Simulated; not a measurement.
## What DFT gives for NaGaBH

```
CELL_PARAMETERS angstrom
1.87879 3.25416 0.00000
-1.87879 3.25416 0.00000
0.00000 0.00000 4.48826
ATOMIC_POSITIONS crystal
Na 0.00000 0.00000 0.00000
Ga 0.66670 0.66660 0.54940
H 0.66670 0.66660 0.90310
B 0.33330 0.33340 0.44440
```

Level: r2SCAN, no spin polarisation; 500 eV; 10×10×8 Γ-centred mesh; fermi-dirac occupations (width 0.1 eV); the program, fixed geometry.

Question: What do density and ELF say about some of the short contacts?

Answer: Ga–H at 1.59 Å: least valence density 0.72 e/Å³ and ELF 0.55 there. Na–H at 2.21 Å: least valence density 0.10 e/Å³ and ELF 0.03 there. B–Ga at 2.22 Å: least valence density 0.49 e/Å³ and ELF 0.66 there. Both are smooth PAW fields, read partly inside the augmentation spheres.

Question: What is the formation energy?

Answer: 0.42 eV an atom against the elements' usual phases (free molecules for gases, crystals otherwise, with no correction for O₂ or N₂), so at this geometry it isn't bound against them. Relaxing would lower it.

Question: Which atom feels the largest force, and which way?

Answer: The largest is on Ga2: 1.95 eV/Å, components (0.00, 0.00, -1.95). It makes 180° with the line to a nearest neighbour, H3 at 1.59 Å, pointing away from it.

Question: Which element gives electrons and which takes them?

Answer: Bader charges in e: Na +0.84, Ga +0.46, B -0.80, H -0.50. In the mean Na gives up most and B takes most.

Question: Is there a gap?

Answer: It is a metal, with about 1.5 states/eV a cell as the mean within 0.25 eV of the Fermi level, mostly B p (70 %) and Ga p (13 %).

Origin: a known structure type with other elements, at an estimated volume, so it need not be a known compound. Caveats: atoms or cell far from equilibrium.

Time and hardware: the run behind this (4 atoms in its input) took 71 s of wall time on one thread (processor not recorded). The program was a development build.
